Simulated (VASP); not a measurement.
Wanted: the native input for a VASP 6.6.1 run.

- Task: relaxation of cell and atoms
- Functional: PBE
- Potentials or basis: VASP PAW PBE potentials, release 64 (Si, P)
- Cutoff: 520 eV
- k mesh: 5 × 5 × 5
- Occupations: gaussian, width 0.15 eV
- Spin: no spin polarisation
- Further INCAR settings: PREC = Normal; ALGO = Fast; EDIFF = 0.0001; IBRION = 2; EDIFFG = -0.08; NSW = 24; ISIF = 3

The structure of SiP2 lies in POSCAR:

```
SiP2
1.0
   -2.9992335800      2.9992335800      2.5623522000
    2.9992335800     -2.9992335800      2.5623522000
    2.9992335800      2.9992335800     -2.5623522000
Si P
2 4
Direct
    0.2500000000      0.2500000000      0.0000000000
    0.7500000000      0.7500000000      0.0000000000
    0.6697000000      0.1697000000      0.8393999900
    0.1697000000      0.3303000000      0.5000000000
    0.3303000000      0.8303000000      0.1606000100
    0.8303000000      0.6697000000      0.5000000000
```

The cell was built by a generator and needn't be a form met in nature.

These files were run (other wordings do the same):

INCAR

```
SYSTEM = SiP2
ALGO = Fast ; EDIFF = 1E-4
EDIFFG = -0.08 ; ENCUT = 520
GGA = PE ; IBRION = 2
ISIF = 3 ; ISMEAR = 0
LASPH = .True. ; LCHARG = .False.
LREAL = .False. ; LWAVE = .False.
NELM = 60 ; NSW = 24
PREC = Normal ; SIGMA = 0.15
```

KPOINTS

```
k-points
0
Gamma
  5 5 5
  0 0 0
```

Potentials or basis: VASP PAW PBE potentials, release 64 (Si, P).

Command:

```bash
$ cat potpaw_PBE.64/Si/POTCAR potpaw_PBE.64/P/POTCAR > POTCAR
$ mpirun -np 1 vasp_std > vasp.out
```

It gave:

| Property | Result |
| --- | --- |
| Relaxed volume | 15.05 Å³/atom |
| Relaxed cell | a = 4.928 Å, b = 4.928 Å, c = 4.928 Å, α = 114.37°, β = 114.37°, γ = 100.06° |
| Space group after relaxing (to 0.05 Å) | I4/mcm (No. 140) |
| Energy gained by relaxing | 379.8 meV/atom |
| Ionic steps | 21 |
| Pressure after relaxing | 0.4 GPa |
| Largest force after relaxing | 0.037 eV/Å |
| Band gap on the k mesh | none (metal or under the smearing width) |

Run time: 73 s on 1 thread of Intel(R) Xeon(R) 6975P-C (Granite Rapids), with other jobs on the host, peak memory 0.17 GiB.
